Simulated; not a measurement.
# A defect in a wire: Nb wire along [110], 4 atoms a period, OH placed on top of one Nb, part 2 of 4

Aim: how much does this defect scatter, and at which energies?

DFT PBE, plane waves, PAW; relaxation of a wire's period (the session's first sound run).

So far. Step 2 (The relaxed wire): The cell's length comes to 3.161 Å with spin left out. That is -32 % against the start, more than a small adjustment. 4 contacts a cell pass between under 1.1 and over 1.27 times the sum of covalent radii, so the wire has rearranged from the shape that names it.

## 3. Bands of the perfect wire

This step: DFT PBE, plane waves, PAW; channels and complex bands of a perfect wire.

At the relaxed period the Bloch states of the perfect wire are found at each energy: those that move forward count the open channels, and those that decay describe how a disturbance dies away inside the wire itself. An energy step of 0.035 eV is under the 0.039 eV that the program asks for its thermal average at 300 K.

The input, input.yaml:

```yaml
crystal:
  lattice:
    - [8.455, 0.0, 0.0]
    - [0.0, 9.141, 0.0]
    - [0.0, 0.0, 3.1607051958]
  atoms:
    - { symbol: Nb, position: [0.375784888, 0.385169867, 0.0] }
    - { symbol: Nb, position: [0.624215112, 0.614777999, 0.0] }
    - { symbol: Nb, position: [0.375784888, 0.614777999, 0.5] }
    - { symbol: Nb, position: [0.624215112, 0.385169867, 0.5] }
kpoints:
  mp_grid: { grid: [1, 1, 26] }
scf:
  occupations: { method: fermi_dirac, width: 0.05 }
hamiltonian:
  xc: pbe
output:
  transmission:
    e_range: [-1.26, 1.26]
    de: 0.035
    kmesh: [1, 1]
    reduced_basis: true
    leads: [[0, 0]]
basis:
  ecutwfc: "350 eV"
```

On the command line:

```sh
dft run input.yaml --threads 4 --pin off --max-ram 16384MiB --backend cpu --events-out ev --progress --plain --runs-dir out
```

Numbers of over 12 decimals in the logs are rounded to 6 here.

Output:

```text
Warning: basis.ecutwfc = 350 eV is below the records' recommended 420 eV, and the density's cutoff is lower with it unless basis.ecutrho_ratio is high enough to keep the records' density cutoff: compare with a run at a higher cutoff
[...]
Crystal: 4 atoms, lattice volume = 244.282 Å³
Basis set: ecut = 350 eV, 3603 PW (Γ)
Bands: 32, of which v1, the nominal top of the filled ones, is band 26 counted from 1 (25 counted from 0)
Symmetry: 8 space group operations
[...]
k-points: 14 of 26
[...]
SCF iter   1: F=—  HF=-18202.121104 eV  |F-HF|=—  |Δ(HF+E_count)|=         —  Δρ=5.76e-3  dr2=8.30e-2  ethr=1.77e-3  ⟨swp⟩=7.5  Hψ=2083  notcnv=0
[...]
SCF iter   8: F=-18202.129394 eV  HF=-18202.129394 eV  |F-HF|=2.81e-8  |Δ(HF+E_count)|=   2.27e-7  Δρ=3.02e-6  dr2=1.92e-8  ethr=1.92e-10  ⟨swp⟩=5.2  Hψ=1309  notcnv=0
SCF 1 converged in 8 iterations: F = -18202.129394 eV  dr2 = 1.92e-8
[...]
transmission: 4 of 24 steps passed
transmission: 8 of 24 steps passed
[...]
transmission: 24 of 24 steps passed
Second SCF, for the conductance: iteration 1, dr2 2.966e-4 eV
Second SCF, for the conductance: iteration 2, dr2 6.391e-5 eV
Second SCF, for the conductance: iteration 3, dr2 4.273e-5 eV
Second SCF, for the conductance: iteration 4, dr2 3.494e-6 eV
Second SCF, for the conductance: iteration 5, dr2 5.165e-7 eV
Second SCF, for the conductance: iteration 6, dr2 2.350e-8 eV
transmission: 4 of 24 steps passed
transmission: 8 of 24 steps passed
[...]
transmission: 24 of 24 steps passed
SCF converged after 8 iterations
Free energy (F): -18202.129394 eV
[...]
Internal energy: -18202.107883 eV  (E = F + TS)
E sigma→0 (E₀):  -18202.118638 eV
Entropy (-TS):   -0.021511 eV (-5.378 meV/atom)
Fermi energy:    3.341343 eV
[...]
--- Band table (eV; the first three rows and the last of 14) ---
  k-point 0: bands = [... 22 lower, 2.7270, 2.7752, 2.8546, 2.8925, 3.7759, 3.8173, 3.8274, 3.9222, ... 2 higher]
  k-point 1: bands = [... 22 lower, 2.6589, 2.7387, 2.8066, 2.8692, 3.8434, 3.8898, 3.9224, 3.9458, ... 2 higher]
  k-point 2: bands = [... 22 lower, 2.4963, 2.6148, 2.6389, 2.9122, 4.0139, 4.0150, 4.0226, 4.0999, ... 2 higher]
  k-point 13: bands = [... 22 lower, 1.9776, 1.9776, 3.2389, 3.2389, 4.2891, 4.2891, 4.7329, 4.7329, ... 2 higher]
--- Transmission ---
  basis      : 555 plane waves across, 4 finite elements along
  points     : 1, standing for a mesh of 1 x 1
  filling    : by a second SCF (6 iterations) under fermi_dirac of width 0.025852 eV on a mesh of 1 x 1 x 42, whose Fermi level is 3.345844 eV
  energies   : 73 from -1.260000 to 1.260000 eV about the Fermi level, 0.035000 eV apart; the leads are filled to 0.000000 eV, and channels, transmission and decay are at 0.000000 eV
  crystal 0  : Nb4, at the sites [0, 0], period 3.1607 Å: whole cells are its period
    offset         : up to 0.0000 Å between an atom of the period and one for which it stands
    filled         : 0.2 meV over the level at which it is neutral
    channels       : 0.000000e0 a spin
    conductance    : 2.8551e13 S/m² at 300 K; may be off by some 0.4 % by where its bands' edges are placed, 0.0 % from the distance to neutral
    slowest decay  : 0.0675 /Å at (0.0000, 0.0000)
```

Wall time 2.1 min (4 threads of Arm Neoverse V2, shared host); peak memory 1 GiB.

Reading the cycles: dr2 is the Hartree energy of the density residual (eV), the measure of convergence; HF is the Harris–Foulkes estimate of the energy, which meets the free energy F at convergence.

Numbers from this step:

* energy at zero smearing: -18202.1186 eV
* channels at the energy nearest the Fermi level, one spin: 0
* conductance of the lead as this run defines it: 0.2848 G₀
* slowest decay in the lead at the energy nearest the Fermi level: 0.0675 Å⁻¹
* band gap on the path through both edges: 0.1551 eV

Table of open channels of the lead, one spin by energy, zero at the Fermi level:

energy (eV), open channels of the lead, one spin and a bar:
```
   -1.190       6.00 ######################
   -1.085       6.00 ######################
   -1.015       6.00 ######################
   -0.910       6.00 ######################
   -0.805       6.00 ######################
   -0.700       6.00 ######################
   -0.595       5.00 ###################
   -0.490       4.00 ###############
   -0.385       4.00 ###############
   -0.315       4.00 ###############
   -0.210       4.00 ###############
   -0.105       2.00 ########
    0.000       0.00 
    0.105       4.00 ###############
    0.210       4.00 ###############
    0.315       4.00 ###############
    0.385       4.00 ###############
    0.490       7.00 ##########################
    0.595       8.00 ##############################
    0.700       7.00 ##########################
    0.805       7.00 ##########################
    0.910       8.00 ##############################
    1.015       6.00 ######################
    1.085       8.00 ##############################
    1.190       6.00 ######################
```

The slowest values at each energy, most degenerate partners merged, listed up to 1.5 1/Å. Im kz of the slowest decaying states against energy, zero at the Fermi level:

```
energy (eV)  decay 1 (Å⁻¹)  decay 2 (Å⁻¹)  decay 3 (Å⁻¹)  decay 4 (Å⁻¹)
     -1.190          0.115          0.117          0.118          0.489
     -1.015          0.147          0.147          0.159          0.437
     -0.805          0.161          0.162          0.186          0.343
     -0.595         0.0401          0.161          0.163          0.198
     -0.385         0.0606          0.118          0.149          0.151
     -0.210          0.103          0.126          0.130          0.138
      0.000         0.0675         0.0704         0.0808          0.104
      0.210          0.105          0.121          0.127          0.131
      0.385         0.0604         0.0703         0.0775          0.132
      0.595          0.104          0.189          0.235          0.287
      0.805        0.00739          0.114          0.154          0.209
      1.015         0.0724         0.0958          0.178          0.182
      1.190          0.101          0.130          0.165          0.181
```

By hand: the program gives 2.8551 × 10^13 S/m² over the cell's cross-section of 77.29 Å² = 7.729 × 10^-19 m², so one cell conducts 2.207 × 10^-5 S. Divided by G0 = 2e²/h = 7.748 × 10^-5 S this is 0.285 G0, a resistance of 45.3 kΩ.

At the computed energy nearest the Fermi level there are 0 channels a spin, and the thermal average gives 0.285 G₀; the gap is 0.16 eV.

[end of part 2 of 4]

[Logs are printed without paths, hosts, clocks, repeated set-up lines and the standing remarks that a program may print on its own settings, such as how far it seeks lower states.]

[Hosts, paths, dates, database ids (printed as entryN), source tags and the programs' standing remarks are cut or masked in the printed files.]
